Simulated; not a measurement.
Cu Kα1 powder pattern (kinematic, no thermal factors).
```
2θ (°)  relative intensity
 13.13                   5
 22.85                  25
 23.76                   6
 26.44                   2
 26.45                   2
 30.36                  45
 35.23                   1
 40.05                  36
 40.13                  35
 40.69                   2
 40.69                   2
 45.10                 100
 46.60                   7
 46.68                   7
 46.68                   3
 57.99                  23
 63.15                   6
 63.16                   2
 63.22                   2
 66.80                   4
 66.92                   4
 66.92                   5
 72.93                   6
 76.29                  20
 76.40                  20
 77.52                   3
 86.44                   4
 86.61                   7
 86.65                   4
 86.67                   7
```

The pattern is computed from a structure relaxed with the program, DFT PBE, scalar-relativistic, plane waves, PAW. No spin polarisation. Its elements are Cr, Mo, Si.

Problem. Give the structure.

Solution. CrSi₆Mo₂.
Space group Fmmm (No. 69). a = 4.499 Å, b = 7.776 Å, c = 13.471 Å, α = 90.00°, β = 90.00°, γ = 90.00°
```csv
atom,site,symmetry,x,y,z
Cr,4b,mmm,0.5000,0.0000,0.0000
Si,16m,m..,0.0000,0.8361,0.3360
Si,8h,m2m,0.5000,0.3349,0.0000
Mo,8i,mm2,0.5000,0.0000,0.3340
```

A pattern alone doesn't exclude other cells with like lines; this is the one computed.

The cell was found from a structure generator's guess, not taken from experiment.

Wall time of the runs with 9 atoms in the input, where recorded: PBE single point, 96 s; PBE cell relaxation, 1.7 min. They ran on 4 threads of Intel Xeon at 2.7 GHz. Launch command: `dft run input.yaml --threads 4 --pin off --max-ram 8192MiB --backend cpu --events-out ev --progress --plain --runs-dir out`. This isn't a like-for-like benchmark. The hosts were shared, and the program was a development build.
